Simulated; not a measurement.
# LaI2 (MoSi2 type): zero-pressure volume and bulk modulus with PBE + D3(BJ)

Aim: take the cell of LaI2 (MoSi2 type) to zero pressure with PBE + D3(BJ), then fit an equation of state.

Computed with an electronic-structure code (DFT PBE + D3(BJ), scalar-relativistic, plane waves, PAW, unless a step's input says otherwise).

2 further runs of the same task are left out: 1 that didn't finish, 1 set aside as unsound or not needed.

## (1) Starting point

The structure is tetragonal, space group I4/mmm (No. 139). The conventional cell has a = 3.915 Å, b = 3.915 Å, c = 14.023 Å, α = 90.00°, β = 90.00°, γ = 90.00°. La (site symmetry 4/mmm) has 8 I at 3.35 Å as nearest neighbours. I (site symmetry 4mm) is surrounded by 4 La at 3.35 Å.

Coordinates:

```
CELL_PARAMETERS angstrom
-1.95732 1.95732 7.01127
1.95732 -1.95732 7.01127
1.95732 1.95732 -7.01127
ATOMIC_POSITIONS crystal
La 0.00000 0.00000 0.00000
I 0.36551 0.36551 0.00000
I 0.63449 0.63449 0.00000
```

At PBE, an earlier run found 1.32 GPa for this cell of 35.815 Å³/atom (8×8×8 mesh), no gap.

## (2) At the given cell

The input, input.yaml:

```yaml
crystal:
  lattice:
    - [-1.9573229483, 1.9573229483, 7.0112651678]
    - [1.9573229483, -1.9573229483, 7.0112651678]
    - [1.9573229483, 1.9573229483, -7.0112651678]
  atoms:
    - { symbol: La, position: [0.0, 0.0, 0.0] }
    - { symbol: I, position: [0.3655108962, 0.3655108962, 0.0] }
    - { symbol: I, position: [0.6344891038, 0.6344891038, 0.0] }
basis:
  ecutwfc: 420
  ecutrho_ratio: 4
kpoints:
  mp_grid: { grid: [8, 8, 8] }
hamiltonian:
  xc: pbe
  dispersion: d3bj
scf:
  occupations: { method: gaussian, width: 0.05 }
output:
  forces: true
  stress: true
  eigenvalues: true
relax:
  f_tol: 0.02
  max_steps: 40
  cell: { stress_tol: 0.2, fix: [volume] }
```

Command:

```sh
$ dft run input.yaml --threads 4 --pin off --max-ram 6144MiB --backend cpu --events-out ev --progress --plain --runs-dir out
```

Output (excerpt; [...] marks lines left out):

```text
Warning: RAYON_NUM_THREADS=4 ignored (pool sized by the plan → 4); use --threads N
[...]
Pseudopotentials: kind: paw
Pseudopotential: La, paw, valence charge 11, recommended cutoff 420 eV (normal), La.paw
Pseudopotential: I, paw, valence charge 17, recommended cutoff 420 eV (normal), I.paw
Functional definition: PBE
[...]
Crystal: 3 atoms, lattice volume = 107.444 Å³
Basis set: ecut = 420 eV, 2123 PW (Γ), FFT grids on a1+a3, a2+a3, a3, exchange–correlation on 54×54×108 points (8 copies of the dense FFT grid, shifted against one another)
Bands: 27, of which v1, the nominal top of the filled ones, is band 23 counted from 1 (22 counted from 0)
Symmetry: 16 space group operations
[...]
  P = ⅓ Tr σ = -0.6341 GPa (-6.341 kbar)
--- Band table (eV; the first three rows and the last of 59) ---
[... band rows left out ...]
[...]
--- Relaxed structure (2 steps of the walk, 2 accepted, 1 SCFs on fresh bases) ---
  F+E_penalty+E_count = -21281.30027779 eV   max|allowed force component| = 1.648e-2 eV/Å   (the final SCF, on the basis selected at the relaxed cell)
  cell:  # Å, volume = 107.4438 Å³
    - [-1.9593824135886193, 1.9593824135886193, 6.9965341294496435]
    - [1.9593824135886193, -1.9593824135886193, 6.9965341294496435]
    - [1.9593824135886193, 1.9593824135886193, -6.9965341294496435]
  atoms:
    - { symbol: La, position: [4.1236577480664346e-20, 4.1236577480664123e-20, -2.2459428122136096e-34] }
    - { symbol: I, position: [0.36478191223427886, 0.36478191223427886, 1.394741436962313e-34] }
    - { symbol: I, position: [0.6352180877657211, 0.6352180877657211, 3.528910041423998e-35] }
```

Wall time 8.1 s (4 threads of Arm Neoverse V2, shared host); peak memory 0.52 GiB.

Step by step:

| step | energy from step 1 (meV/atom) | largest force component (eV/Å) | pressure (GPa) | volume (Å³/atom) |
| --- | --- | --- | --- | --- |
| 1 | 0.0 | 0.032 | -0.47 | 35.815 |
| 2 | -0.1 | 0.017 | -0.63 | 35.815 |
| 3 | -0.1 | 0.016 | -0.63 | 35.815 |

Step 1 is the start. Step 3 repeats the geometry before it on a plane-wave basis chosen anew for the final cell, which leaves the energy as it was.

In short: volume 35.815 Å³/atom, pressure -0.63 GPa, a metal on this mesh.

## (3) Stepping to 35.663 Å³/atom

The input, input.yaml:

```yaml
crystal:
  lattice:
    - [-1.9566175961, 1.9566175961, 6.9866615596]
    - [1.9566175961, -1.9566175961, 6.9866615596]
    - [1.9566175961, 1.9566175961, -6.9866615596]
  atoms:
    - { symbol: La, position: [0.0, 0.0, 0.0] }
    - { symbol: I, position: [0.3647819122, 0.3647819122, 0.0] }
    - { symbol: I, position: [0.6352180878, 0.6352180878, 0.0] }
basis:
  ecutwfc: 420
  ecutrho_ratio: 4
kpoints:
  mp_grid: { grid: [8, 8, 8] }
hamiltonian:
  xc: pbe
  dispersion: d3bj
scf:
  occupations: { method: gaussian, width: 0.05 }
output:
  forces: true
  stress: true
  eigenvalues: true
relax:
  f_tol: 0.01
  max_steps: 40
  cell: { stress_tol: 0.1, fix: [volume] }
```

Command:

```sh
$ dft run input.yaml --threads 4 --pin off --max-ram 6144MiB --backend cpu --events-out ev --progress --plain --runs-dir out
```

Output (excerpt; [...] marks lines left out):

```text
Warning: RAYON_NUM_THREADS=4 ignored (pool sized by the plan → 4); use --threads N
[...]
Pseudopotentials: kind: paw
Pseudopotential: La, paw, valence charge 11, recommended cutoff 420 eV (normal), La.paw
Pseudopotential: I, paw, valence charge 17, recommended cutoff 420 eV (normal), I.paw
Functional definition: PBE
[...]
Crystal: 3 atoms, lattice volume = 106.990 Å³
[...]
  cell:  # Å, volume = 106.9896 Å³
    - [-1.9586402088308594, 1.9586402088308594, 6.972239294478164]
    - [1.9586402088308594, -1.9586402088308594, 6.972239294478164]
    - [1.9586402088308594, 1.9586402088308594, -6.972239294478164]
  atoms:
    - { symbol: La, position: [1.0345448139397944e-20, 1.0345448139397944e-20, 1.922492126273953e-37] }
    - { symbol: I, position: [0.36461858992962254, 0.36461858992962254, -2.1304616145129796e-37] }
    - { symbol: I, position: [0.6353814100703776, 0.6353814100703776, -8.271323019163593e-37] }
```

Run time: 7.9 s. Hardware: 4 threads of Arm Neoverse V2, shared host; peak memory 0.52 GiB.

Step by step:

| step | energy from step 1 (meV/atom) | largest force component (eV/Å) | pressure (GPa) | volume (Å³/atom) |
| --- | --- | --- | --- | --- |
| 1 | 0.0 | 0.004 | -0.47 | 35.663 |
| 2 | -0.1 | 0.002 | -0.53 | 35.663 |
| 3 | -0.1 | 0.002 | -0.53 | 35.663 |

Step 1 is the start. Step 3 repeats the geometry before it on a plane-wave basis chosen anew for the final cell, which leaves the energy as it was.

This gives: volume 35.663 Å³/atom, pressure -0.53 GPa, no gap.

## (4) Stepping to 34.972 Å³/atom

The input, input.yaml:

```yaml
crystal:
  lattice:
    - [-1.9458977616, 1.9458977616, 6.9268795644]
    - [1.9458977616, -1.9458977616, 6.9268795644]
    - [1.9458977616, 1.9458977616, -6.9268795644]
  atoms:
    - { symbol: La, position: [0.0, 0.0, 0.0] }
    - { symbol: I, position: [0.3646185899, 0.3646185899, 0.0] }
    - { symbol: I, position: [0.6353814101, 0.6353814101, 0.0] }
basis:
  ecutwfc: 420
  ecutrho_ratio: 4
kpoints:
  mp_grid: { grid: [8, 8, 8] }
hamiltonian:
  xc: pbe
  dispersion: d3bj
scf:
  occupations: { method: gaussian, width: 0.05 }
output:
  forces: true
  stress: true
  eigenvalues: true
relax:
  f_tol: 0.01
  max_steps: 40
  cell: { stress_tol: 0.1, fix: [volume] }
```

Command:

```sh
$ dft run input.yaml --threads 4 --pin off --max-ram 6144MiB --backend cpu --events-out ev --progress --plain --runs-dir out
```

Output (excerpt; [...] marks lines left out):

```text
Warning: RAYON_NUM_THREADS=4 ignored (pool sized by the plan → 4); use --threads N
[...]
Pseudopotentials: kind: paw
Pseudopotential: La, paw, valence charge 11, recommended cutoff 420 eV (normal), La.paw
Pseudopotential: I, paw, valence charge 17, recommended cutoff 420 eV (normal), I.paw
Functional definition: PBE
[...]
Crystal: 3 atoms, lattice volume = 104.915 Å³
[...]
  cell:  # Å, volume = 104.9150 Å³
    - [-1.9528354190645567, 1.9528354190645567, 6.877750022162141]
    - [1.9528354190645567, -1.9528354190645567, 6.877750022162141]
    - [1.9528354190645567, 1.9528354190645567, -6.877750022162141]
  atoms:
    - { symbol: La, position: [1.4175942150534589e-36, 2.3132560145645083e-35, 2.4550154360698544e-35] }
    - { symbol: I, position: [0.36296174097371947, 0.36296174097371947, -1.317219704554946e-35] }
    - { symbol: I, position: [0.6370382590262805, 0.6370382590262805, -1.0387814119399224e-35] }
```

Wall time 11 s (4 threads of Arm Neoverse V2, shared host); peak memory 0.52 GiB.

Step by step:

| step | energy from step 1 (meV/atom) | largest force component (eV/Å) | pressure (GPa) | volume (Å³/atom) |
| --- | --- | --- | --- | --- |
| 1 | 0.0 | 0.098 | 0.25 | 34.972 |
| 2 | -0.7 | 0.056 | -0.23 | 34.972 |
| 3 | -1.0 | 0.006 | -0.16 | 34.972 |
| 4 | -1.0 | 0.006 | -0.16 | 34.972 |

Step 1 is the start. Step 4 repeats the geometry before it on a plane-wave basis chosen anew for the final cell, which leaves the energy as it was.

Result: volume 34.972 Å³/atom, pressure -0.16 GPa, metallic.

## (5) Stepping to 34.703 Å³/atom

The input, input.yaml:

```yaml
crystal:
  lattice:
    - [-1.9478126663, 1.9478126663, 6.8600602376]
    - [1.9478126663, -1.9478126663, 6.8600602376]
    - [1.9478126663, 1.9478126663, -6.8600602376]
  atoms:
    - { symbol: La, position: [0.0, 0.0, 0.0] }
    - { symbol: I, position: [0.362961741, 0.362961741, 0.0] }
    - { symbol: I, position: [0.637038259, 0.637038259, 0.0] }
basis:
  ecutwfc: 420
  ecutrho_ratio: 4
kpoints:
  mp_grid: { grid: [8, 8, 8] }
hamiltonian:
  xc: pbe
  dispersion: d3bj
scf:
  occupations: { method: gaussian, width: 0.05 }
output:
  forces: true
  stress: true
  eigenvalues: true
relax:
  f_tol: 0.01
  max_steps: 40
  cell: { stress_tol: 0.1, fix: [volume] }
```

Command:

```sh
$ dft run input.yaml --threads 4 --pin off --max-ram 6144MiB --backend cpu --events-out ev --progress --plain --runs-dir out
```

Output (excerpt; [...] marks lines left out):

```text
Warning: RAYON_NUM_THREADS=4 ignored (pool sized by the plan → 4); use --threads N
[...]
Pseudopotentials: kind: paw
Pseudopotential: La, paw, valence charge 11, recommended cutoff 420 eV (normal), La.paw
Pseudopotential: I, paw, valence charge 17, recommended cutoff 420 eV (normal), I.paw
Functional definition: PBE
[...]
Crystal: 3 atoms, lattice volume = 104.108 Å³
[...]
  cell:  # Å, volume = 104.1076 Å³
    - [-1.9516651985144224, 1.9516651985144224, 6.833003836308691]
    - [1.9516651985144224, -1.9516651985144224, 6.833003836308691]
    - [1.9516651985144224, 1.9516651985144224, -6.833003836308691]
  atoms:
    - { symbol: La, position: [5.2681858707449374e-21, 5.268185870744938e-21, -1.0299640515297798e-36] }
    - { symbol: I, position: [0.36235348719416155, 0.36235348719416155, -8.68549434885187e-37] }
    - { symbol: I, position: [0.6376465128058385, 0.6376465128058385, 2.121534992808681e-37] }
```

Run time: 9.9 s. Hardware: 4 threads of Arm Neoverse V2, shared host; peak memory 0.52 GiB.

Relaxation path:

| step | energy from step 1 (meV/atom) | largest force component (eV/Å) | pressure (GPa) | volume (Å³/atom) |
| --- | --- | --- | --- | --- |
| 1 | 0.0 | 0.031 | 0.16 | 34.703 |
| 2 | -0.1 | 0.014 | 0.00 | 34.703 |
| 3 | -0.2 | 0.000 | 0.00 | 34.703 |
| 4 | -0.2 | 0.000 | 0.00 | 34.703 |

Step 1 is the start. Step 4 repeats the geometry before it on a plane-wave basis chosen anew for the final cell, which leaves the energy as it was. The run keeps the 16 symmetry operations that it found, so it can't reach a distortion that breaks them.

Read off: volume 34.703 Å³/atom, pressure 0.00 GPa, metallic.

## (6) Volume × 0.98 of the new zero

The input, input.yaml:

```yaml
crystal:
  lattice:
    - [-1.9385663797, 1.9385663797, 6.7871433684]
    - [1.9385663797, -1.9385663797, 6.7871433684]
    - [1.9385663797, 1.9385663797, -6.7871433684]
  atoms:
    - { symbol: La, position: [0.0, 0.0, 0.0] }
    - { symbol: I, position: [0.3623534872, 0.3623534872, 0.0] }
    - { symbol: I, position: [0.6376465128, 0.6376465128, 0.0] }
basis:
  ecutwfc: 420
  ecutrho_ratio: 4
kpoints:
  mp_grid: { grid: [8, 8, 8] }
hamiltonian:
  xc: pbe
  dispersion: d3bj
scf:
  occupations: { method: gaussian, width: 0.05 }
output:
  forces: true
  stress: true
  eigenvalues: true
relax:
  f_tol: 0.01
  max_steps: 40
  cell: { stress_tol: 0.1, fix: [volume] }
```

Command:

```sh
$ dft run input.yaml --threads 4 --pin off --max-ram 6144MiB --backend cpu --events-out ev --progress --plain --runs-dir out
```

Output (excerpt; [...] marks lines left out):

```text
Warning: RAYON_NUM_THREADS=4 ignored (pool sized by the plan → 4); use --threads N
[...]
Pseudopotentials: kind: paw
Pseudopotential: La, paw, valence charge 11, recommended cutoff 420 eV (normal), La.paw
Pseudopotential: I, paw, valence charge 17, recommended cutoff 420 eV (normal), I.paw
Functional definition: PBE
[...]
Crystal: 3 atoms, lattice volume = 102.025 Å³
[...]
  cell:  # Å, volume = 102.0254 Å³
    - [-1.9439325804593308, 1.9439325804593308, 6.749723445329685]
    - [1.9439325804593308, -1.9439325804593308, 6.749723445329685]
    - [1.9439325804593308, 1.9439325804593308, -6.749723445329685]
  atoms:
    - { symbol: La, position: [3.6208531202425643e-19, 3.6208531202425643e-19, -9.831327903397058e-36] }
    - { symbol: I, position: [0.3609002414603136, 0.3609002414603136, 8.999324193309063e-36] }
    - { symbol: I, position: [0.6390997585396864, 0.6390997585396864, 1.394133872432404e-36] }
```

Run time: 9.1 s. Hardware: 4 threads of Arm Neoverse V2, shared host; peak memory 0.51 GiB.

Relaxation path:

| step | energy from step 1 (meV/atom) | largest force component (eV/Å) | pressure (GPa) | volume (Å³/atom) |
| --- | --- | --- | --- | --- |
| 1 | 0.0 | 0.098 | 0.87 | 34.008 |
| 2 | -0.6 | 0.058 | 0.44 | 34.008 |
| 3 | -0.8 | 0.005 | 0.52 | 34.008 |
| 4 | -0.8 | 0.005 | 0.52 | 34.008 |

Step 1 is the start. Step 4 repeats the geometry before it on a plane-wave basis chosen anew for the final cell, which leaves the energy as it was. The run keeps the 16 symmetry operations that it found, so it can't reach a distortion that breaks them.

This gives: volume 34.008 Å³/atom, pressure 0.52 GPa, metallic.

## (7) Volume × 1.02 of the new zero

Changes to input.yaml since step 6:

```diff
@@ -2,5 +2,5 @@
   lattice:
-    - [-1.9385663797, 1.9385663797, 6.7871433684]
-    - [1.9385663797, -1.9385663797, 6.7871433684]
-    - [1.9385663797, 1.9385663797, -6.7871433684]
+    - [-1.9645905103, 1.9645905103, 6.8782568361]
+    - [1.9645905103, -1.9645905103, 6.8782568361]
+    - [1.9645905103, 1.9645905103, -6.8782568361]
   atoms:
```

Command:

```sh
$ dft run input.yaml --threads 4 --pin off --max-ram 6144MiB --backend cpu --events-out ev --progress --plain --runs-dir out
```

Output (excerpt; [...] marks lines left out):

```text
Warning: RAYON_NUM_THREADS=4 ignored (pool sized by the plan → 4); use --threads N
[...]
Pseudopotentials: kind: paw
Pseudopotential: La, paw, valence charge 11, recommended cutoff 420 eV (normal), La.paw
Pseudopotential: I, paw, valence charge 17, recommended cutoff 420 eV (normal), I.paw
Functional definition: PBE
[...]
Crystal: 3 atoms, lattice volume = 106.190 Å³
[...]
  cell:  # Å, volume = 106.1897 Å³
    - [-1.9592043164253583, 1.9592043164253583, 6.916127873555544]
    - [1.9592043164253583, -1.9592043164253583, 6.916127873555544]
    - [1.9592043164253583, 1.9592043164253583, -6.916127873555544]
  atoms:
    - { symbol: La, position: [-1.576274626436095e-19, -1.5762746264360948e-19, 4.2825234348712336e-35] }
    - { symbol: I, position: [0.3638564152201709, 0.3638564152201709, -2.0646321124310256e-35] }
    - { symbol: I, position: [0.6361435847798291, 0.6361435847798291, -3.6122624044505136e-35] }
```

Wall time 10 s (4 threads of Arm Neoverse V2, shared host); peak memory 0.52 GiB.

How the relaxation went:

| step | energy from step 1 (meV/atom) | largest force component (eV/Å) | pressure (GPa) | volume (Å³/atom) |
| --- | --- | --- | --- | --- |
| 1 | 0.0 | 0.090 | -0.78 | 35.397 |
| 2 | -0.6 | 0.040 | -0.41 | 35.397 |
| 3 | -0.8 | 0.005 | -0.44 | 35.397 |
| 4 | -0.8 | 0.005 | -0.44 | 35.397 |

Step 1 is the start. Step 4 repeats the geometry before it on a plane-wave basis chosen anew for the final cell, which leaves the energy as it was.

Read off: volume 35.397 Å³/atom, pressure -0.44 GPa, a metal on this mesh.

(Continued in part 2 of 3.)
